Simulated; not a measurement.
Ge3N4 at a changed volume: ⁷³Ge NMR of the central transition

Cell: a structure deposited in the COD, relaxed with PBE at fixed cell and then changed (volume scaled by 1.06, ions relaxed).

Space group I-43d (No. 220); a = 6.9998 Å.

| site | Wyckoff | site symmetry | x | y | z |
| --- | --- | --- | --- | --- | --- |
| Ge | 12b | -4.. | 0.3750 | 0.5000 | 0.7500 |
| N | 16c | .3. | 0.2806 | 0.2806 | 0.2806 |

One atom of each set is listed; the run and its k-mesh use a cell of 14 atoms with edges of 6.06, 6.06, 6.06 Å.

Level of theory: DFT, PBE, plane waves and PAW, scalar-relativistic, 420 eV cutoff, Γ-centred 6×6×6 k-points, Fermi–Dirac smearing 0.02 eV.

⁷³Ge has I = 9/2 and Q = -196.0 mb (Pyykkö 2018); at 7.05 T its Larmor frequency is ν₀ = 10.5 MHz. Only the quadrupole interaction is simulated: positions count from each site's isotropic chemical shift, and J coupling is left out, as are shift anisotropy and dipolar coupling, which fast spinning averages.

Simulated pattern of one Ge site (fast magic-angle spinning, Gaussian broadening 0.02 kHz):

(offset (kHz), height): (-1.510, 0), (-1.450, 4), (-1.391, 7), (-1.331, 6), (-1.272, 7), (-1.212, 7), (-1.153, 7), (-1.093, 7), (-1.033, 8), (-0.974, 8), (-0.914, 88), (-0.855, 74), (-0.795, 55), (-0.735, 49), (-0.676, 46), (-0.616, 45), (-0.557, 45), (-0.497, 47), (-0.438, 50), (-0.378, 56), (-0.318, 67), (-0.259, 100), (-0.199, 97), (-0.140, 0)

Task: Which |C_Q| and η does the pattern imply?

Result: The pattern spans 1.25 kHz before broadening and its centre of gravity is at -0.584 kHz, which fixes P_Q; the places of the horns and steps fix η. That gives P_Q = 2.10 MHz, |C_Q| = 2.10 MHz and η = 0.00. The sign of C_Q can't be read from the pattern.

An axis of threefold or higher order runs through Ge, so V_zz lies along it and η is zero.

With a gap of 1.0 eV on this mesh, small gradients can still move by 0.1 × 10²¹ V/m² or more as the k-mesh gets denser. At this changed cell the PBE pressure is -9 GPa.

The run behind this (14 atoms in its input) needed 17 s on 4 threads of Arm Neoverse V1, with a peak memory of 0.74 GiB. Command: `dft run input.yaml --threads 4 --pin off --max-ram 8192MiB --backend cpu --events-out ev --progress --plain --runs-dir out`. The host was shared, so the time is rough. The program was a development build.
